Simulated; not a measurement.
Computed with DFT PBE, scalar-relativistic, plane waves, PAW, and for the lanthanide a 4f-in-core norm-conserving potential. Settings: cutoff 690 eV, Γ-centred meshes spaced at most about 0.3 Å⁻¹, and about 0.25 Å⁻¹ or finer for metals (2π included), Gaussian smearing. No spin polarisation.

Temperature and zero-point effects are left out.

Two forms of Ho3N were relaxed alike.

A.

Space group I4/mmm (No. 139). a = 3.543 Å, b = 3.543 Å, c = 14.154 Å, α = 90.00°, β = 90.00°, γ = 90.00°
| atom | site | symmetry | x | y | z |
| --- | --- | --- | --- | --- | --- |
| Ho | 4e | 4mm | 0.5000 | 0.5000 | 0.1635 |
| Ho | 2a | 4/mmm | 0.0000 | 0.0000 | 0.0000 |
| N | 2b | 4/mmm | 0.5000 | 0.5000 | 0.0000 |

B.

Space group P3m1 (No. 156). a = 3.592 Å, b = 3.592 Å, c = 9.229 Å, α = 90.00°, β = 90.00°, γ = 120.00°
```json
{"atom": "Ho", "site": "1c", "symmetry": "3m.", "x": "0.6667", "y": "0.3333", "z": "0.4759"}
{"atom": "Ho", "site": "1a", "symmetry": "3m.", "x": "0.0000", "y": "0.0000", "z": "0.8003"}
{"atom": "Ho", "site": "1b", "symmetry": "3m.", "x": "0.3333", "y": "0.6667", "z": "0.1081"}
{"atom": "N", "site": "1a", "symmetry": "3m.", "x": "0.0000", "y": "0.0000", "z": "0.5644"}
```

Task: Which form is favoured at zero pressure, and by what margin per atom?

Result: A is lower, by 72 meV/atom. A has space group I4/mmm (No. 139), 22.2 Å³/atom and no gap on its mesh; B has space group P3m1 (No. 156), 25.8 Å³/atom and no gap. Counting Ho atoms around N (those within 1.25 times the shortest such distance or 1.15 times the sum of covalent radii), A has N 6 and B has N 4. The denser one is the lower, and pressure would at first widen the difference. In A, Ho on a site of symmetry 4mm is surrounded by 1 N at 2.31 Å and 12 Ho at 3.41–3.54 Å; around Ho on a site of symmetry 4/mmm lie 4 N at 2.51 Å and 12 Ho at 3.41–3.54 Å; N is surrounded by 2 Ho at 2.31 Å and 4 Ho at 2.51 Å. In B, Ho on its first site has 3 N at 2.23 Å, 9 Ho at 3.59–3.64 Å and 3 Ho at 3.98 Å; Ho on its second site has 1 N at 2.18 Å and 12 Ho at 3.52–3.64 Å; around N lie 4 Ho at 2.18–2.23 Å; 1 more site not described. Both come from invented guesses.

Cells relaxed within their symmetry can be saddle points.

The lanthanide is trivalent by construction, without f bands, f moments or other valences.
